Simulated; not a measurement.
# InAs: one cell under several functionals

Aim: hold the geometry of InAs and change the functional (LDA, PBEsol, r²SCAN), with LAPW and PAW, to see how pressure and electronic structure move. Some runs scale the volume too.

Method: DFT, scalar-relativistic, functionals as named in each step.

1 further run of the same task is left out (set aside as unsound or not needed).

**1. The structure to begin with**

Symmetry: Fm-3m, No. 225, cubic system. Conventional cell: a = 5.749 Å, b = 5.749 Å, c = 5.749 Å, α = 90.00°, β = 90.00°, γ = 90.00°. In (site symmetry m-3m) is surrounded by 6 As at 2.87 Å. Around As (site symmetry m-3m) lie 6 In at 2.87 Å.

As a file:

```
CELL_PARAMETERS angstrom
0.00000 2.87432 2.87432
2.87432 0.00000 2.87432
2.87432 2.87432 0.00000
ATOMIC_POSITIONS crystal
In 0.00000 0.00000 0.00000
As 0.50000 0.50000 0.50000
```

Atoms are numbered in the order of the input: In1, As2.

**2. LDA, LAPW**

Contents of input.yaml:

```yaml
crystal:
  lattice:
    - [0.0, 2.8743196729, 2.8743196729]
    - [2.8743196729, 0.0, 2.8743196729]
    - [2.8743196729, 2.8743196729, 0.0]
  atoms:
    - { symbol: In, position: [0.0, 0.0, 0.0] }
    - { symbol: As, position: [0.5, 0.5, 0.5] }
kpoints:
  mp_grid: { grid: [10, 10, 10] }
  band_path:
    path:
      - [0.0, 0.0, 0.0]
      - [0.5, 0.0, 0.5]
      - [0.625, 0.25, 0.625]
      - [0.375, 0.375, 0.75]
      - [0.0, 0.0, 0.0]
      - [0.5, 0.5, 0.5]
      - [0.5, 0.25, 0.75]
      - [0.5, 0.0, 0.5]
    npoints: 5
scf:
  occupations: { method: fermi_dirac, width: 0.05 }
hamiltonian:
  xc: lda
  pseudopotentials: { kind: all_electron, lapw: { basis_error: 0.001 } }
output:
  forces: true
  stress: true
  eigenvalues: true
```

The run is started by

```bash
$ dft run input.yaml --threads 1 --pin off --max-ram 2048MiB --backend cpu --events-out ev --progress --plain --runs-dir out
```

The program printed, cut to the lines that bear on the results:

```text
LAPW: plane waves up to 7.638 Å⁻¹, error target 1.0e-3 eV per atom; small_component_spin mean_spin; As in spheres of 1.383 Å, 23 of its electrons in bands, Dirac shells []; In in spheres of 1.491 Å, 21 of its electrons in bands, Dirac shells []
[...]
Pseudopotentials: kind: all_electron
Pseudopotential: In, LAPW, valence charge 21, Koelling and Harmon's equation, gaussian nucleus
Pseudopotential: As, LAPW, valence charge 23, Koelling and Harmon's equation, gaussian nucleus
Functional definition: SPW92
[...]
Crystal: 2 atoms, lattice volume = 47.494 Å³
Basis set: ecut = 222.28198194482704 eV, 339 PW (Γ), exchange–correlation at level 2
Bands: 27, of which v1, the nominal top of the filled ones, is band 22 counted from 1 (21 counted from 0)
Symmetry: 48 space group operations
Space group: Fm-3m (ITA 225), of the structure as read, at distance tolerance 3.6e-5 Å
k-points: 47 of 1000
[...]
SCF iter   1: F=—  HF=-221347.318821 eV  |F-HF|=—  |Δ(HF+E_count)|=         —  Δρ=2.02e-2  dr2=3.75e-1  ethr=8.51e-4  ⟨swp⟩=2.2  Hψ=8077  notcnv=0
[...]
SCF iter   9: F=-221347.140168 eV  HF=-221347.140168 eV  |F-HF|=5.82e-11  |Δ(HF+E_count)|=   1.86e-8  Δρ=5.91e-6  dr2=2.53e-8  ethr=8.56e-10  ⟨swp⟩=2.0  Hψ=3679  notcnv=0
[...]
NSCF: frozen V_eff on 36 k-points
SCF converged after 9 iterations
Free energy (F): -221347.140168 eV
[...]
E sigma→0 (E₀):  -221347.137384 eV
Entropy (-TS):   -0.005569 eV (-2.785 meV/atom)
Fermi energy:    11.628963 eV
[...]
--- Forces (eV/Å), atoms counted from 1 ---
  atom   1  In     0.00000000    -0.00000000     0.00000000
  atom   2  As    -0.00000000     0.00000000    -0.00000000
[...]
--- Stress (GPa, compression-positive) ---
       -5.056039       0.000000      -0.000000
        0.000000      -5.056039      -0.000000
       -0.000000      -0.000000      -5.056039
  P = ⅓ Tr σ = -5.0560 GPa (-50.560 kbar)
--- Band table (eV; the first three rows and the last of 47) ---
[...]
```

Run time: 11 s. Hardware: 1 thread, shared host.

Result: pressure -5.06 GPa; no gap.

**3. LDA, PAW**

Changes to input.yaml since step 2:

```diff
@@ -25,3 +25,3 @@
   xc: lda
-  pseudopotentials: { kind: all_electron, lapw: { basis_error: 0.001 } }
+  pseudopotentials: { kind: paw }
 output:
@@ -30 +30,6 @@
   eigenvalues: true
+  efg: { contact_densities: true }
+  write_density: true
+  write_potential: true
+  elf: true
+  volumetric_format: npy
```

The run is started by

```bash
$ dft run input.yaml --threads 1 --pin off --max-ram 2048MiB --backend cpu --events-out ev --progress --plain --runs-dir out
```

The program printed, cut to the lines that bear on the results:

```text
In: output.efg is read without spin–orbit coupling, which moves field gradients at and beside such atoms by some per cent and up to a factor of two; PAW files take it under magnetization.noncollinear and magnetization.spin_orbit
[...]
Pseudopotentials: kind: paw
Pseudopotential: In, paw, valence charge 13, recommended cutoff 420 eV (normal)
Pseudopotential: As, paw, valence charge 15, recommended cutoff 420 eV (normal)
Functional definition: SPW92
[...]
Crystal: 2 atoms, lattice volume = 47.494 Å³
Basis set: ecut = 420 eV, 941 PW (Γ)
Bands: 18, of which v1, the nominal top of the filled ones, is band 14 counted from 1 (13 counted from 0)
Symmetry: 48 space group operations
Space group: Fm-3m (ITA 225), of the structure as read, at distance tolerance 3.6e-5 Å
k-points: 47 of 1000
[...]
  atom   1  In     0.00000000    -0.00000000    -0.00000000
  atom   2  As     0.00000000    -0.00000000    -0.00000000
[...]
--- Stress (GPa, compression-positive) ---
       -5.074194       0.000000       0.000000
       -0.000000      -5.074194       0.000000
        0.000000      -0.000000      -5.074194
  P = ⅓ Tr σ = -5.0742 GPa (-50.742 kbar)
--- PAW observables at the nuclei: V_zz in 10²¹ V/m², potentials from the cell's mean, atoms counted from 1 ---
  atom   1  In V_zz =    +0.000000   η = 0.0000   by run symmetry: forbidden
            electrostatic potential = -7938.639235 V   contact ρ = 1128489.071366 e/Å³
  atom   2  As V_zz =    +0.000000   η = 0.0000   by run symmetry: forbidden
            electrostatic potential = -4516.951183 V   contact ρ = 234367.209601 e/Å³
--- Band table (eV; the first three rows and the last of 47) ---
  k-point 0: bands = ["-25.7401", "-25.7401", "-25.7336", "-25.7336", "-25.7336", "-4.7081", "-4.7081", "-4.6854", "-4.6854", "-4.6854", "-2.6344", "8.6655", "9.3236", "9.3236", "9.3236", "16.7889", "16.7889", "16.7889"]
[...]
```

Run time: 4.3 s. Hardware: 1 thread, shared host.

Result: pressure -5.07 GPa; no gap.

**4. LDA, LAPW, volume × 1.04**

Contents of input.yaml:

```yaml
crystal:
  lattice:
    - [0.0, 2.9121440062, 2.9121440062]
    - [2.9121440062, 0.0, 2.9121440062]
    - [2.9121440062, 2.9121440062, 0.0]
  atoms:
    - { symbol: In, position: [0.0, 0.0, 0.0] }
    - { symbol: As, position: [0.5, 0.5, 0.5] }
kpoints:
  mp_grid: { grid: [10, 10, 10] }
scf:
  occupations: { method: fermi_dirac, width: 0.05 }
hamiltonian:
  xc: lda
  pseudopotentials: { kind: all_electron, lapw: { basis_error: 0.001 } }
output:
  forces: true
  stress: true
  eigenvalues: true
```

The run is started by

```bash
$ dft run input.yaml --threads 1 --pin off --max-ram 2048MiB --backend cpu --events-out ev --progress --plain --runs-dir out
```

The program printed, cut to the lines that bear on the results:

```text
LAPW: plane waves up to 7.509 Å⁻¹, error target 1.0e-3 eV per atom; small_component_spin mean_spin; As in spheres of 1.400 Å, 23 of its electrons in bands, Dirac shells []; In in spheres of 1.512 Å, 21 of its electrons in bands, Dirac shells []
[...]
Pseudopotentials: kind: all_electron
Pseudopotential: In, LAPW, valence charge 21, Koelling and Harmon's equation, gaussian nucleus
Pseudopotential: As, LAPW, valence charge 23, Koelling and Harmon's equation, gaussian nucleus
Functional definition: SPW92
[...]
Crystal: 2 atoms, lattice volume = 49.393 Å³
Basis set: ecut = 214.81179677132448 eV, 339 PW (Γ), exchange–correlation at level 2
Bands: 27, of which v1, the nominal top of the filled ones, is band 22 counted from 1 (21 counted from 0)
Symmetry: 48 space group operations
Space group: Fm-3m (ITA 225), of the structure as read, at distance tolerance 3.7e-5 Å
k-points: 47 of 1000
[...]
SCF iter   1: F=—  HF=-221347.241551 eV  |F-HF|=—  |Δ(HF+E_count)|=         —  Δρ=1.92e-2  dr2=3.61e-1  ethr=8.20e-4  ⟨swp⟩=2.2  Hψ=8070  notcnv=0
[...]
SCF iter   9: F=-221347.068914 eV  HF=-221347.068914 eV  |F-HF|=3.23e-9  |Δ(HF+E_count)|=   4.19e-8  Δρ=7.78e-6  dr2=5.03e-8  ethr=1.19e-9  ⟨swp⟩=2.0  Hψ=3679  notcnv=0
[...]
SCF converged after 9 iterations
Free energy (F): -221347.068914 eV
[...]
E sigma→0 (E₀):  -221347.065868 eV
Entropy (-TS):   -0.006092 eV (-3.046 meV/atom)
Fermi energy:    10.984510 eV
[...]
--- Forces (eV/Å), atoms counted from 1 ---
  atom   1  In    -0.00000000     0.00000000     0.00000000
  atom   2  As     0.00000000    -0.00000000    -0.00000000
[...]
--- Stress (GPa, compression-positive) ---
       -6.875256      -0.000000       0.000000
       -0.000000      -6.875256      -0.000000
        0.000000      -0.000000      -6.875256
  P = ⅓ Tr σ = -6.8753 GPa (-68.753 kbar)
--- Band table (eV; the first three rows and the last of 47) ---
[...]
```

It took 9.1 s on 1 thread, shared host.

Result: pressure -6.88 GPa; no gap.

**5. LDA, PAW, volume × 1.04**

Changes to input.yaml since step 4:

```diff
@@ -14,3 +14,3 @@
   xc: lda
-  pseudopotentials: { kind: all_electron, lapw: { basis_error: 0.001 } }
+  pseudopotentials: { kind: paw }
 output:
@@ -19 +19,2 @@
   eigenvalues: true
+  efg: { contact_densities: true }
```

The run is started by

```bash
$ dft run input.yaml --threads 1 --pin off --max-ram 2048MiB --backend cpu --events-out ev --progress --plain --runs-dir out
```

The program printed, cut to the lines that bear on the results:

```text
In: output.efg is read without spin–orbit coupling, which moves field gradients at and beside such atoms by some per cent and up to a factor of two; PAW files take it under magnetization.noncollinear and magnetization.spin_orbit
[...]
Pseudopotentials: kind: paw
Pseudopotential: In, paw, valence charge 13, recommended cutoff 420 eV (normal)
Pseudopotential: As, paw, valence charge 15, recommended cutoff 420 eV (normal)
Functional definition: SPW92
[...]
Crystal: 2 atoms, lattice volume = 49.393 Å³
Basis set: ecut = 420 eV, 941 PW (Γ)
Bands: 18, of which v1, the nominal top of the filled ones, is band 14 counted from 1 (13 counted from 0)
Symmetry: 48 space group operations
Space group: Fm-3m (ITA 225), of the structure as read, at distance tolerance 3.7e-5 Å
k-points: 47 of 1000
[...]
  atom   1  In     0.00000000    -0.00000000    -0.00000000
  atom   2  As     0.00000000    -0.00000000     0.00000000
[...]
--- Stress (GPa, compression-positive) ---
       -6.893260       0.000000      -0.000000
        0.000000      -6.893260      -0.000000
       -0.000000      -0.000000      -6.893260
  P = ⅓ Tr σ = -6.8933 GPa (-68.933 kbar)
--- PAW observables at the nuclei: V_zz in 10²¹ V/m², potentials from the cell's mean, atoms counted from 1 ---
  atom   1  In V_zz =    -0.000000   η = 0.0000   by run symmetry: forbidden
            electrostatic potential = -7937.995063 V   contact ρ = 1128491.181856 e/Å³
  atom   2  As V_zz =    +0.000000   η = 0.0000   by run symmetry: forbidden
            electrostatic potential = -4516.294671 V   contact ρ = 234368.366238 e/Å³
--- Band table (eV; the first three rows and the last of 47) ---
  k-point 0: bands = ["-26.2964", "-26.2964", "-26.2909", "-26.2909", "-26.2909", "-5.2359", "-5.2359", "-5.2150", "-5.2150", "-5.2150", "-2.9496", "7.8380", "8.7756", "8.7756", "8.7756", "16.1264", "16.1264", "16.1264"]
[...]
```

It took 4 s on 1 thread, shared host.

Result: pressure -6.89 GPa; no gap.

(Part 1 of 2 ends here.)
